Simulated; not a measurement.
Theory: DFT PBE, scalar-relativistic, plane waves, PAW. Settings: cutoff 420 eV, Γ-centred meshes spaced at most about 0.3 Å⁻¹, and about 0.25 Å⁻¹ or finer for metals (2π included), Gaussian smearing. No spin polarisation.

Temperature and zero-point effects are left out.

Compare these two cells of Sb3As, each relaxed at this level.

A.

```yaml
crystal:
  lattice:
    - [3.65979, 0.00000, 0.00000]
    - [0.00000, 3.65979, 0.00000]
    - [0.00000, 0.00000, 7.51155]
  atoms:
    - { symbol: Sb, position: [0.50000, 0.50000, 0.22456] }
    - { symbol: Sb, position: [0.50000, 0.50000, 0.77544] }
    - { symbol: Sb, position: [0.00000, 0.00000, 0.50000] }
    - { symbol: As, position: [0.00000, 0.00000, 0.00000] }
```

B.

```yaml
crystal:
  lattice:
    - [5.19882, 0.00000, 0.00000]
    - [0.00000, 5.19882, 0.00000]
    - [0.00000, 0.00000, 3.73871]
  atoms:
    - { symbol: Sb, position: [0.00000, 0.00000, 0.50000] }
    - { symbol: Sb, position: [0.00000, 0.50000, 0.00000] }
    - { symbol: Sb, position: [0.50000, 0.00000, 0.00000] }
    - { symbol: As, position: [0.50000, 0.50000, 0.50000] }
```

**Question.** Which placement of the atoms is lower in energy, and by how much?

**Answer.** A is lower, by 31 meV/atom. The two share one framework of sites and differ in which element sits where. A has space group P4/mmm (No. 123), 25.2 Å³/atom and no gap on its mesh; B has Sb and As ordered on bcc sites, space group P4/mmm (No. 123), 25.3 Å³/atom and no gap. Counting Sb atoms around As (those within 1.25 times the shortest such distance or 1.15 times the sum of covalent radii; a plus sign parts nearer from farther groups; the shortest distance is added where it is long for a bond), A has As 8+2 from 3.1 Å and B has As 8+4 from 3.2 Å. Even the lower one lies +0.27 eV/atom against the reference forms of the elements (uncorrected), so neither is stable at this level. Both come from invented guesses. The lowest form computed isn't among them: it has space group P-6m2 (No. 187), 27.7 Å³/atom and lies 89 meV/atom below the best shown.

Spin–orbit coupling, which can matter for Sb, is left out.
